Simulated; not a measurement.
An input:

```yaml
crystal:
  lattice:
    - [-2.8184305437, 2.9040237367, 1.164536488]
    - [2.9040237367, -2.8184305437, 1.164536488]
    - [1.5155863455, 1.5155863455, -1.0077723982]
  atoms:
    - { symbol: Fe, position: [0.0025070986, 0.9974929014, 0.0], spin: 1.865 }
    - { symbol: Fe, position: [0.7474929014, 0.2525070986, 0.5], spin: -1.865 }
hamiltonian:
  xc: blyp
  pseudopotentials:
    kind: paw
    paw:
      Fe: "pseudopotentials/Fe.paw"
basis:
  ecutwfc: 420
  fft_grid_basis: typed
kpoints:
  mp_grid: { grid: [16, 16, 15], shift: [0, 0, 0] }
magnetization:
  spin_polarized: true
scf:
  occupations: { method: fermi_dirac, width: 0.05 }
  lower_state_search: "off"
output:
  stress: true
  write_density: true
  write_potential: true
  elf: true
  volumetric_format: npy
```

Terminal output

```
Engine: dft, x86_64-unknown-linux-gnu
Pseudopotentials: kind: paw
Pseudopotential: Fe, paw, valence charge 16, recommended cutoff 420 eV (normal) 
Functional definition: BLYP
  parameter beta = 0.0042
  parameter a = 0.04918
  parameter b = 0.132
  parameter c = 0.2533
  parameter d = 0.349
  exchange = b88_x(beta = beta)
  correlation = lyp_c(a = a, b = b, c = c, d = d)
Crystal: 2 atoms, lattice volume = 20.693 Å³
Basis set: ecut = 420 eV, 395 PW (Γ), exchange–correlation on 60×60×32 points (8 copies of the dense FFT grid, shifted against one another)
Bands: 22, of which v1, the nominal top of the filled ones, is band 16 counted from 1 (15 counted from 0)
Symmetry: 2 space group operations
Space group: C2 (ITA 5), of the structure as read, at distance tolerance 2.7e-5 Å
Magnetic group: BNS 15.88 (UNI 95), of the structure as read, at distance tolerance 2.7e-5 Å
k-points: 1025 of 3840 (time reversal used)
Non-local potential: Fe, projectors of the file, l = 0: 3, l = 1: 2, l = 2: 3, l = 3: 1
PAW form: soft (Blöchl's): semilocal exchange-correlation on the pseudo side does not see the compensation charge
PAW frozen core: Fe, regenerated for the run's functional, and the local potential with it (the file was generated under x = pbe(κ = 0.804, μ = 0.2195149727645171), c = pbe(β = 0.06672455060314922))
PAW one-centre angular grid: Fe, 590 points (default); XC on 64 Gauss nodes
Initial density: superposition of atomic densities (chi_scale 0.1, normalization cell)
Starting moments: Σ|m| = 3.73 μB on 2 of 2 sites
Starting magnetic order: antiferromagnet; an inversion exchanges its spin sublattices: spin-degenerate at every k-point
Initial wavefunctions: pseudopotential atomic-orbital guess
Functional: x = b88, c = lyp
iter 1 solved again at ethr=1.73e-3 eV; its pass at ethr=3.10e-3 eV (dr2=5.55e-1 eV) is discarded
SCF iter   1: F=—  HF=-8975.690109 eV  |F-HF|=—  |Δ(HF+E_count)|=         —  Δρ=4.37e-2 (↑4.37e-2 ↓4.37e-2)  dr2=5.56e-1  dr2_m=1.24e-1  M=0.000 μB ∫|m|=3.109 μB  β_m=0.30  ethr=1.73e-3  ⟨swp⟩=1.0  Hψ=236258  notcnv=0
...
SCF iter  14: F=—  HF=-8975.642700 eV  |F-HF|=—  |Δ(HF+E_count)|=   2.89e-4  Δρ=7.83e-4 (↑7.83e-4 ↓2.80e-4)  dr2=1.04e-4  dr2_m=4.36e-5  M=0.000 μB ∫|m|=2.943 μB  β_m=0.49  ethr=3.36e-8  ⟨swp⟩=2.5  Hψ=82498  notcnv=0  defer=30
SCF iter  15: F=—  HF=-8975.642724 eV  |F-HF|=—  |Δ(HF+E_count)|=   2.39e-5  Δρ=4.30e-4 (↑4.30e-4 ↓4.25e-4)  dr2=3.83e-5  dr2_m=1.97e-5  M=-0.000 μB ∫|m|=2.933 μB  β_m=0.44  ethr=3.36e-8  ⟨swp⟩=2.0  Hψ=79779  notcnv=0  defer=31
SCF iter  16: F=—  HF=-8975.642722 eV  |F-HF|=—  |Δ(HF+E_count)|=   1.90e-6  Δρ=1.58e-4 (↑1.58e-4 ↓1.49e-4)  dr2=6.01e-7  dr2_m=3.84e-6  M=-0.000 μB ∫|m|=2.928 μB  β_m=0.72  ethr=3.36e-8  ⟨swp⟩=2.0  Hψ=75296  notcnv=0  defer=32
SCF iter  17: F=—  HF=-8975.642729 eV  |F-HF|=—  |Δ(HF+E_count)|=   7.24e-6  Δρ=3.02e-5 (↑3.02e-5 ↓2.88e-5)  dr2=4.99e-8  dr2_m=1.34e-7  M=-0.000 μB ∫|m|=2.925 μB  β_m=0.75  ethr=3.13e-10  ⟨swp⟩=7.4  Hψ=332791  notcnv=0
iter 18 met the thresholds in force, and the SCF goes on: an eigenvalue changes by 0.51 meV, over its tolerance of 0.50 meV (output.eigenvalues, Limitations)
SCF iter  18: F=-8975.642729 eV  HF=-8975.642729 eV  |F-HF|=9.43e-9  |Δ(HF+E_count)|=   1.35e-7  Δρ=8.35e-6 (↑8.35e-6 ↓7.60e-6)  dr2=1.97e-8  dr2_m=6.38e-9  M=-0.000 μB ∫|m|=2.926 μB  β_m=0.73  ethr=1.56e-10  ⟨swp⟩=8.5  Hψ=287563  notcnv=0
SCF iter  19: F=-8975.642729 eV  HF=-8975.642729 eV  |F-HF|=1.21e-9  |Δ(HF+E_count)|=   5.52e-9  Δρ=3.81e-6 (↑3.60e-6 ↓3.81e-6)  dr2=4.49e-9  dr2_m=2.19e-9  M=-0.000 μB ∫|m|=2.926 μB  ethr=6.17e-11  ⟨swp⟩=5.9  Hψ=255209  notcnv=0
SCF 1 converged in 19 iterations: F = -8975.642729 eV  dr2 = 4.49e-9
SCF converged after 19 iterations
an eigenvalue changed by more than its tolerance at an iteration that met the thresholds in force, so the SCF went on 1 time: the last check found none over its tolerance
Magnetization: -0.0000 μB (16.0000 up, 16.0000 down)
Absolute magnetization: 2.9256 μB (∫|ρ↑−ρ↓|, with the PAW one-centre terms)
Spin contamination: 1.1281 ħ² per cell (⟨S²⟩ above its minimum at these occupations)
Per-site moments (μB) at R_I (Å): [(1.4094713404632218, 0.9620392632737811), (-1.4094800808740886, 0.9620392632737811)]
Free energy (F): -8975.642729 eV
Harris-Foulkes:  -8975.642729 eV  (|F-HF|=1.21e-9)
Internal energy: -8975.618586 eV  (E = F + TS)
E sigma→0 (E₀):  -8975.630658 eV
Entropy (-TS):   -0.024143 eV (-12.071 meV/atom)
Fermi energy:    21.348490 eV
--- Per-component energies (eV) ---
  E_band       = -342.757230
  E_kinetic    = 711.335815
  E_local      = -3922.879605  (includes V_loc(G=0)·N_el)
  E_nonlocal   = 429.732692
  E_hartree    = 1667.398348
  E_xc         = -234.811277
  E_vxc        = -301.911348  (∫ρ·V_xc dr)
  E_paw        = -2750.978501  (= ΣΔE_a)
  E_vpaw       = -593.833627  (= ΣTr[D̂ρ^β])
  E_aug_tail   = 0.001804  (compensation charges beyond the density's cutoff)
  E_ewald      = -4875.437762
  E_core_change = 0.019898  (= ΣΔE_core)
  E_smearing   = -0.024143  (= −TS)
  E_closure    = 0.000000  (closes the sum)
  Σ components = -8975.642729   (vs F -8975.642729, Δ=0.00e0)
--- Stress (GPa, compression-positive) ---
       24.780585       1.266467      -2.507018
        1.266467      24.780585      -2.507018
       -2.506883      -2.506883      30.164325
  P = ⅓ Tr σ = 26.5752 GPa (265.752 kbar)
--- Band table (eV; the first three rows and the last of 2050) ---
  k-point 0 ↑: bands = ["-66.4210", "-64.7688", "-32.6415", "-32.3041", "-32.2444", "-30.9720", "-30.6992", "-30.5724", "12.4513", "16.3631", "18.4219", "19.0806", "19.7238", "19.9628", "20.1223", "20.5649", "21.2841", "21.7995", "22.3404", "22.6452", "29.2098", "42.0582"]
  k-point 1 ↑: bands = ["-66.4179", "-64.7657", "-32.6367", "-32.3154", "-32.2552", "-30.9717", "-30.7192", "-30.5759", "12.6092", "16.4820", "18.4039", "19.0590", "19.7862", "19.8160", "20.1403", "20.5627", "20.8667", "21.8146", "22.3953", "23.2325", "29.2161", "41.0102"]
  k-point 2 ↑: bands = ["-66.4092", "-64.7570", "-32.6232", "-32.3594", "-32.2734", "-30.9710", "-30.7775", "-30.5840", "13.0709", "16.8138", "18.3370", "18.9621", "19.4020", "19.9801", "20.2026", "20.3641", "20.5834", "21.8863", "22.4011", "24.3916", "29.2434", "38.7137"]
  k-point 1024 ↓: bands = ["-66.3498", "-64.6981", "-32.7464", "-32.5526", "-32.3157", "-31.1507", "-30.9492", "-30.6238", "16.2318", "16.3895", "17.7282", "18.2764", "20.3172", "21.1532", "21.8241", "21.9853", "22.1411", "22.5312", "22.7047", "23.1040", "30.3426", "30.5390"]
```

Launched by

```sh
dft run input.yaml --threads 2 --pin off --max-ram 5120MiB --backend cpu --events-out ev --progress --plain --runs-dir out
```

On 2 threads of Intel(R) Xeon(R) Platinum 8488C (Sapphire Rapids) (shared host) this took about 130 s of wall time and 230 s of CPU time, with 1.1 GiB at the peak.
